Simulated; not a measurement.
Computed with DFT PBE, scalar-relativistic, plane waves, PAW. All cells share a 420 eV cutoff and Γ-centred k meshes spaced at most about 0.3 Å⁻¹ (about 0.25 or finer for metals, 2π included). No spin polarisation in the final relaxations.

All energies are static (0 K, no zero-point motion). All come from trial cells, and lower structures may exist.

Question: These unrelaxed guesses for SnO3 are each relaxed within their symmetry. Order them by the energy at which they end, lowest first.
A.

Space group I4/mmm (No. 139). a = 3.761 Å, b = 3.761 Å, c = 8.576 Å, α = 90.00°, β = 90.00°, γ = 90.00°
| atom | site | symmetry | x | y | z |
| --- | --- | --- | --- | --- | --- |
| Sn | 2a | 4/mmm | 0.0000 | 0.0000 | 0.0000 |
| O | 4d | -4m2 | 0.0000 | 0.5000 | 0.2500 |
| O | 2b | 4/mmm | 0.5000 | 0.5000 | 0.0000 |

B.

Space group Pm-3n (No. 223). a = 4.664 Å, b = 4.664 Å, c = 4.664 Å, α = 90.00°, β = 90.00°, γ = 90.00°
```
atom  site  symmetry       x       y       z
  Sn    2a      m-3. 0.5000  0.5000  0.5000
   O    6c     -4m.2  0.5000  0.2500  0.0000
```

C.

Space group Pm-3m (No. 221). a = 3.984 Å, b = 3.984 Å, c = 3.984 Å, α = 90.00°, β = 90.00°, γ = 90.00°
```csv
atom,site,symmetry,x,y,z
Sn,1a,m-3m,0.0000,0.0000,0.0000
O,3c,4/mm.m,0.0000,0.5000,0.5000
```

D.

Space group P6_3/mmc (No. 194). a = 5.420 Å, b = 5.420 Å, c = 4.354 Å, α = 90.00°, β = 90.00°, γ = 120.00°
| atom | site | symmetry | x | y | z |
| --- | --- | --- | --- | --- | --- |
| Sn | 2d | -6m2 | 0.6667 | 0.3333 | 0.2500 |
| O | 6h | mm2 | 0.3282 | 0.1641 | 0.7500 |

Answer: B (ends in Pm-3n, 0 meV/atom), D (ends in P6_3/mmc, 299 meV/atom), A (ends in I4/mmm, 0.34 eV/atom), C (ends in Pm-3m, 0.49 eV/atom).

No dispersion correction is applied, so the spacing and binding between layers, chains or molecules are poorly described (P6_3/mmc), and this can change margins and order among such cells. A magnetic state wasn't ruled out in cells without spin, among them Pm-3m. Cells relaxed within their symmetry can be saddle points. Some candidate types were left out of the draw beforehand, so a known form may be missing.

Run times: 4 of the runs behind this (PBE cell relaxation; inputs of 4 to 8 atoms) took 26 s to 2.8 min of wall time each, on one thread of Intel Xeon Platinum 8375C (Ice Lake). Launch command: `dft run input.yaml --threads 1 --pin off --max-ram 2560MiB --backend cpu --events-out ev --progress --plain --runs-dir out`. The hosts were shared, so the times are rough. The program was a development build.
